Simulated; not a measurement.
Structures of CaSbC: which is lowest?

Plane-wave DFT with scalar-relativistic PAW potentials, cutoff 420 eV, Γ-centred meshes chosen by cell and gap, Gaussian smearing with energies taken to zero width. Every cell was relaxed (cell and atoms) in a run of its own, within the symmetry of its start. Functional: PBE.

Relaxed structures (starts from databases or built by putting these elements on another compound's sites):
A. P4/nmm, 6 atoms in the computed cell, a = 4.887 Å, c = 6.161 Å; sites (symmetry × multiplicity) Ca -4m2 × 2, Sb 4mm × 2, C 4mm × 2; start: built
B. P4/nmm, 6 atoms in the computed cell, a = 4.367 Å, c = 6.354 Å; sites (symmetry × multiplicity) Ca 4mm × 2, Sb 4mm × 2, C -4m2 × 2; start: built

Q: Rank them by energy. Could pressure change the order?

A:
```tsv
structure	group	E − E(lowest) (meV/atom)	V (Å³/atom)	gap on mesh (eV)
A	P4/nmm	0.0	24.53	0.00
B	P4/nmm	306	20.20	0.00
```

A is lowest, 306 meV/atom under B. B is denser by 4.33 Å³/atom, so pressure favours it: ΔE/ΔV, with ΔE in eV and 1 eV/Å³ = 160.2 GPa, gives about 11 GPa for equal enthalpy if both cells were rigid, a rough figure since the two compress differently. Other structures may lie lower than all of these, and vibrations aren't counted.

Spin-orbit coupling is left out, which matters for the bands of heavy elements.

Of two timed runs behind this (PBE cell relaxation; inputs of 6 atoms), the shorter took 73 s of wall time and the longer 1.7 min, on one thread of Arm Neoverse V2. Launch command: `dft run input.yaml --threads 1 --pin off --max-ram 2560MiB --backend cpu --events-out ev --progress --plain --runs-dir out`. The hosts were shared, and the program was a development build.
